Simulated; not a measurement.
**K2PtCl6, relaxation**

The command:

```bash
dft run input.yaml --threads 2 --pin off --max-ram 3584MiB --backend cpu --events-out ev --progress --plain --runs-dir out
```

The input file (plane waves):

```yaml
crystal:
  lattice:
    - [0.0, 5.063828, 5.063828]
    - [5.063828, 0.0, 5.063828]
    - [5.063828, 5.063828, 0.0]
  atoms:
    - { symbol: Pt, position: [0.0, 0.0, 0.0] }
    - { symbol: K, position: [0.25, 0.25, 0.25] }
    - { symbol: K, position: [0.75, 0.75, 0.75] }
    - { symbol: Cl, position: [0.76, 0.24, 0.24] }
    - { symbol: Cl, position: [0.24, 0.76, 0.24] }
    - { symbol: Cl, position: [0.24, 0.76, 0.76] }
    - { symbol: Cl, position: [0.76, 0.24, 0.76] }
    - { symbol: Cl, position: [0.24, 0.24, 0.76] }
    - { symbol: Cl, position: [0.76, 0.76, 0.24] }
  symmetry: { tolerance: 0.0003 }
kpoints:
  mp_grid: { grid: [5, 5, 5], shift: [0, 0, 0] }
magnetization:
  spin_polarized: false
scf:
  occupations: { method: methfessel_paxton, width: 0.1647 }
  lower_state_search: "off"
hamiltonian:
  pseudopotentials: { kind: paw }
  xc: pbe
basis:
  ecutwfc: 420
  fft_grid_basis: typed
relax:
  max_steps: 80
  cell: { p_target: 0.0 }
  f_tol: 0.03
output:
  forces: true
  stress: true
  eigenvalues: true
  bader: true
  populations: true
  elf: true
  write_potential: true
  volumetric_format: npy
  dos:
    e_range: [-12, 8]
    de: 0.05
    projected: { site_lists: { Cl: [Cl], K: [K], Pt: [Pt] } }
checkpoint:
  read: saved_state
```

Origin of the cell: a known structure type with other elements, at an estimated volume, so it need not be a known compound.

The saved state is a converged single point of the same cell.

Steps («new basis» is an SCF on plane waves selected anew at the same cell):

```
step  ΔF (meV/atom)  max force component (eV/Å)  P (GPa)  volume (Å³)  SCF iterations   step was
   1            0.0                       0.934    -2.85       259.70               6   accepted
   2          -23.7                       0.429     0.87       257.55               7   accepted
   3          -28.1                       0.075    -0.36       254.84               6   accepted
   4          -28.4                       0.011    -0.11       253.09               5   accepted
   5          -28.4                       0.002     0.00       251.42               6   accepted
   6          -28.4                       0.002     0.00       251.42               6  new basis
```

Before:

Space group Fm-3m (No. 225); the run's cell has a = 7.161 Å, b = 7.161 Å, c = 7.161 Å, α = 60.00°, β = 60.00°, γ = 60.00°. Shortest distances: Cl–Pt 2.43 Å, Cl–Cl 3.44 Å, Cl–K 3.58 Å.

After:

Space group Fm-3m (No. 225); the run's cell has a = 7.084 Å, b = 7.084 Å, c = 7.084 Å, α = 60.00°, β = 60.00°, γ = 60.00°. Shortest distances: Cl–Pt 2.35 Å, Cl–Cl 3.32 Å, Cl–K 3.55 Å.

```xyz
9
Lattice="0.0000 5.0095 5.0095 5.0095 0.0000 5.0095 5.0095 5.0095 0.0000" Properties=species:S:1:pos:R:3 pbc="T T T"
Pt    0.0000    0.0000    0.0000
K     2.5047    2.5047    2.5047
K     7.5142    7.5142    7.5142
Cl    2.3459    5.0095    5.0095
Cl    5.0095    2.3459    5.0095
Cl    7.6731    5.0095    5.0095
Cl    5.0095    7.6731    5.0095
Cl    5.0095    5.0095    2.3459
Cl    5.0095    5.0095    7.6731
```

```
Free energy lowered by  : 28.4 meV/atom
Volume change           : -3.19 %
Final pressure          : 0.00 GPa
Relaxation steps listed : 6
Gap on the mesh         : 1.91 eV
```


It ran for 42 s on 2 threads of Arm Neoverse V2, on a shared host, peak memory 0.57 GiB, from a saved density.
